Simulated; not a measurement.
**Electric field gradients in Mo2N**

The cell is a COD entry, ions relaxed with PBE at fixed cell.

Space group I4_1/amd:1 (No. 141); a = 4.2000, c = 8.0000 Å.

| site | Wyckoff | site symmetry | x | y | z |
| --- | --- | --- | --- | --- | --- |
| Mo | 8e | 2mm. | 0.0000 | 0.0000 | 0.2610 |
| N | 4a | -4m2 | 0.0000 | 0.0000 | 0.0000 |

One atom of each set is listed; the run and its k-mesh use a cell of 6 atoms with edges of 4.98, 4.98, 4.98 Å.

Method: Kohn–Sham DFT, r2SCAN, plane waves and PAW, scalar-relativistic, 500 eV cutoff, Γ-centred 16×16×16 k-points, Fermi–Dirac smearing 0.05 eV.

Conventions: |V_zz| ≥ |V_yy| ≥ |V_xx|, η = (V_xx − V_yy)/V_zz, C_Q = eQV_zz/h. ν_Q = 3|C_Q|/[2I(2I − 1)].

⁹⁵Mo: I = 5/2, Q = -22.00 mb; 14N: I = 1, Q = 20.44 mb. Quadrupole moments are those of Pyykkö's year-2017 table.

**Question.** What field gradients does the calculation give at each kind of site?

**Answer.** 

```csv
site,atoms,first shell,C_Q (MHz),η,ν_Q (MHz)
Mo,4,3 N at 2.09–2.10 Å,2.21,0.52,0.331
N,2,6 Mo at 2.09–2.10 Å,0.665,0.00,0.998
```

An axis of threefold or higher order runs through N, so V_zz lies along it and η is zero. At Mo V_zz stands upright on the plane through its three neighbours (within 1°).

At this cell the r2SCAN pressure is 7 GPa, so with r2SCAN the cell would grow if it were relaxed. With no gap above 0.1 eV, as in a metal, the gradients can converge slowly in k. Without spin–orbit coupling (the program notes it for Mo) the gradients can shift by some per cent, and by up to a factor of two, as the program warns.

Cost: the run behind this (6 atoms in its input) took 80 s (wall time) on one thread of Intel Xeon 6975P-C (Granite Rapids), with a peak memory of 1.3 GiB. The command was `dft run input.yaml --threads 1 --pin off --max-ram 3072MiB --backend cpu --events-out ev --progress --plain --runs-dir out`. The host was shared with other jobs. The program was a development build.
